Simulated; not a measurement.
How far is this Ti₅WC₆ from the hull?

Method: DFT PBE, scalar-relativistic, plane waves, PAW. All cells share a 420 eV cutoff and Γ-centred k meshes spaced at most about 0.3 Å⁻¹ (about 0.25 or finer for metals, 2π included). No spin polarisation.

The zero of energy is the elements' standard structures at the same level; no fitted shifts are applied.

Temperature and zero-point effects are left out. These runs have no spin–orbit coupling, which can matter for W. The reference form of C is held partly by dispersion forces, which this level lacks.

The competitors are the elements and 8 reference phases of this chemical system (from databases or known types: Ti2C, Ti3C2, Ti8C5, TiC, TiW, TiWC2, W2C, WC), relaxed at the same level; other known phases may be missing.

The candidate was reached from: Ti and W ordered on tungsten carbide sites.

```
Ti W C
1.0
     3.00758    0.00000    0.00000
    -1.50379    2.60464    0.00000
     0.00000    0.00000   16.45088
Ti W C
5 1 6
Direct
  0.00000 0.00000 0.82956
  0.00000 0.00000 0.17044
  0.00000 0.00000 0.33571
  0.00000 0.00000 0.50000
  0.00000 0.00000 0.66429
  0.00000 0.00000 0.00000
  0.66667 0.33333 0.91890
  0.66667 0.33333 0.08110
  0.66667 0.33333 0.24990
  0.66667 0.33333 0.41673
  0.66667 0.33333 0.58327
  0.66667 0.33333 0.75010
```

Task: Where does it stand against these competitors?

Result: Not stable. Its formation energy is -0.145 eV/atom. The lowest competing mixture at this composition is this:

```
phase      space group             source  share of atoms  ΔE_f (eV/atom)
  TiC  Fm-3m (No. 225)      textbook type          0.8333          -0.831
   WC  P-6m2 (No. 187)  Materials Project          0.1667          -0.145
```

The mixture lies at -0.717 eV/atom, and the candidate lies 0.57 eV/atom above it. The candidate matches no cell in the subsets of the Crystallography Open Database and the Materials Project at hand. A phase this far over the hull is unlikely to be made.
